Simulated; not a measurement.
# LaAs (rocksalt): a single-point run

Aim: a sound single-point run of LaAs (rocksalt). The structure is shown as the input types it.

Method: DFT PBE, scalar-relativistic, plane waves, PAW.

1 further run of the same task is left out (it didn't finish).

**1. The system as given**

The structure is cubic, space group Fm-3m (No. 225). Conventional cell: a = 6.195 Å, b = 6.195 Å, c = 6.195 Å, α = 90.00°, β = 90.00°, γ = 90.00°. Around La (site symmetry m-3m) lie 6 As at 3.10 Å. As (site symmetry m-3m) has 6 La at 3.10 Å as nearest neighbours.

Coordinates:

```cif
data_structure
_symmetry_space_group_name_H-M 'Fm-3m'
_symmetry_Int_Tables_number 225
_cell_length_a 6.1951
_cell_length_b 6.1951
_cell_length_c 6.1951
_cell_angle_alpha 90.000
_cell_angle_beta 90.000
_cell_angle_gamma 90.000
_cell_volume 237.76
loop_
_atom_site_label
_atom_site_type_symbol
_atom_site_symmetry_multiplicity
_atom_site_Wyckoff_symbol
_atom_site_fract_x
_atom_site_fract_y
_atom_site_fract_z
_atom_site_occupancy
La1 La 4 b 0.50000 0.00000 0.00000 1
As1 As 4 a 0.00000 0.00000 0.00000 1
```

**2. Input and run**

File input.yaml:

```yaml
crystal:
  lattice:
    - [0.0, 3.0975307249, 3.0975307249]
    - [3.0975307249, 0.0, 3.0975307249]
    - [3.0975307249, 3.0975307249, 0.0]
  atoms:
    - { symbol: La, position: [0.5, 0.5, 0.5] }
    - { symbol: As, position: [0.0, 0.0, 0.0] }
basis:
  ecutwfc: 420
  ecutrho_ratio: 4
kpoints:
  mp_grid: { grid: [10, 10, 10] }
hamiltonian:
  xc: pbe
scf:
  occupations: { method: fermi_dirac, width: 5.0 }
  max_iter: 60
output:
  forces: true
  stress: true
```

Launch:

```
> dft run input.yaml --threads 2 --pin off --max-ram 3072MiB --backend cpu --events-out ev --progress --plain --runs-dir out
```

**Question.** How will this run end, and is anything wrong with its input?

The program finished normally. It gives a pressure of 52 GPa, which is large; a structure far from rest gives such values too, whatever the setting.

Look at the input: scf.occupations.method is fermi_dirac; scf.occupations.width is 5.0. The width is far wider than usual, so occupations near the Fermi level are blurred and the entropy term grows. A Fermi-Dirac width of 5 eV is an electron temperature of 58000 K.

The test: set scf.occupations.method to gaussian and scf.occupations.width to 0.05.

Run times: of two timed runs behind this (inputs of 2 atoms), the shorter took 1 s of wall time and the longer 4.8 s, on 2 threads of Intel Xeon Platinum 8488C (Sapphire Rapids). Among them: PBE single point, 1 s. The hosts were shared, and the program was a development build.
